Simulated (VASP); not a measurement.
A run of VASP 6.6.1 is set up as follows.

The input INCAR:

```
SYSTEM = HfN
  PREC = Accurate
  ENCUT = 600
  EDIFF = 1E-8
  ISMEAR = 0
  SIGMA = 0.05
  LREAL = .FALSE.
  LASPH = .TRUE.
  NELM = 100
  ALGO = Normal
  ISIF = 3
  LWAVE = .FALSE.
  LCHARG = .FALSE.
  GGA = PS
  NBANDS = 14
  IBRION = 6
  NFREE = 2
  POTIM = 0.015
  NSW = 1
```

KPOINTS

```
regular mesh
0
G
  12 12 12
  0 0 0
```

POSCAR

```
HfN
1.0
    2.7904350122      0.0000000000      0.0000000000
    0.0000000000      2.7904350122      0.0000000000
    0.0000000000      0.0000000000      2.7904350122
Hf N
1 1
Direct
    0.0000000000      0.0000000000      0.0000000000
    0.5000000000      0.5000000000      0.5000000000
```

Potentials or basis: VASP PAW PBE potentials, release 64 (Hf_pv, N).

Command:

```console
$ cat potpaw_PBE.64/Hf_pv/POTCAR potpaw_PBE.64/N/POTCAR > POTCAR
$ mpirun -np 1 vasp_std > vasp.out
```

What does it give for the elastic constants C11, C12, C44?

537, 105, 39 GPa.

What does it give for the Voigt bulk modulus?

249 GPa.

Estimate the highest phonon frequency at Γ, LO-TO splitting left out.

270 cm⁻¹.

Phonon frequencies in cm⁻¹ (negative: imaginary):
```tsv
q point	frequencies
(0.000, 0.000, 0.000)	0 0 0 270 270 270
```

Note on the elastic constants: the cell is under a tension of 2.7 GPa (a pressure of −2.7 GPa), the mean of the first three numbers on OUTCAR's first "in kB" line. By the convention of its IBRION = 6 tables, VASP leaves the pressure out of the nine constants of the upper-left block (C11, C12, …, C33). The slopes of stress against strain, which give the moduli and decide stability, include it. So 2.7 GPa was taken from those nine, and the others, such as C44, are unchanged. That makes C11 537 GPa in place of 540, and the Voigt bulk modulus 249 GPa in place of 251.

Caveat: the cell is under stress, which shifts elastic constants; the PAW data sets were made with another functional, which shifts forces and pressure a little. The run has no spin-orbit coupling, so splittings on Hf are missing.

Time and hardware: the PBEsol elastic-constant run behind this (2 atoms in its input) needed 5.2 min of wall time on one MPI rank of Intel Xeon 6975P-C (Granite Rapids). The host was shared, so the time is rough.
